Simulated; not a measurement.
Method: DFT PBE, scalar-relativistic, plane waves, PAW, and for the lanthanide a 4f-in-core norm-conserving potential. All cells share a 690 eV cutoff and Γ-centred k meshes spaced at most about 0.3 Å⁻¹ (about 0.25 or finer for metals, 2π included). No spin polarisation.

All energies are static (0 K, no zero-point motion).

Compare these two cells of Sm3H, each relaxed at this level.

1.

```
Sm H
1.0
     8.58008    0.00000    0.00000
    -4.29004    7.43057    0.00000
     0.00000    0.00000    3.46443
Sm H
6 2
Direct
  0.79693 0.59386 0.25000
  0.20307 0.79693 0.75000
  0.59386 0.79693 0.75000
  0.40614 0.20307 0.25000
  0.79693 0.20307 0.25000
  0.20307 0.40614 0.75000
  0.33333 0.66667 0.25000
  0.66667 0.33333 0.75000
```

2.

```
Sm H
1.0
     5.62502    0.00000    0.00000
     0.00000    5.62502    0.00000
     0.00000    0.00000    3.47167
Sm H
3 1
Cartesian
  0.0000 2.8125 1.7358
  2.8125 0.0000 1.7358
  2.8125 2.8125 0.0000
  0.0000 0.0000 0.0000
```

Problem. Which is lower in energy, and by how much?

Solution. Cell 1 is lower, by 238 meV/atom. Cell 1 has space group P6_3/mmc (No. 194), 27.6 Å³/atom and no gap on its mesh; cell 2 has space group P4/mmm (No. 123), 27.5 Å³/atom and no gap. Counting Sm atoms around H (those within 1.25 times the shortest such distance or 1.15 times the sum of covalent radii, 1.27 where that leaves under three; a plus sign parts nearer from farther groups; the shortest distance is added where it exceeds 1.18 times the sum of covalent radii), cell 1 has H 6 and cell 2 has H 8+4 from 3.3 Å. Even the lower one lies +0.22 eV/atom against the reference forms of the elements (uncorrected), so neither is stable at this level. In cell 1, around Sm lie 2 H at 2.60 Å and 8 Sm at 3.35–3.48 Å; H has 6 Sm at 2.60 Å. In cell 2, around Sm on a site of symmetry mmm lie 4 H at 3.31 Å, 6 Sm at 3.31–3.47 Å and 4 Sm at 3.98 Å; Sm on a site of symmetry 4/mmm has 10 Sm at 3.31–3.47 Å and 4 H at 3.98 Å; H has 8 Sm at 3.31 Å, 2 H at 3.47 Å and 4 Sm at 3.98 Å. Both come from invented guesses. The lowest form computed isn't among them: it has space group Cmmm (No. 65), 25.6 Å³/atom and lies 192 meV/atom below the best shown.

With hydrogen, zero-point motion can shift such differences by 10 meV/atom or more. Cells relaxed within their symmetry can be saddle points. Some candidate types were left out of the draw beforehand, so a known form may be missing.

The lanthanide is trivalent by construction, without f bands, f moments or other valences.
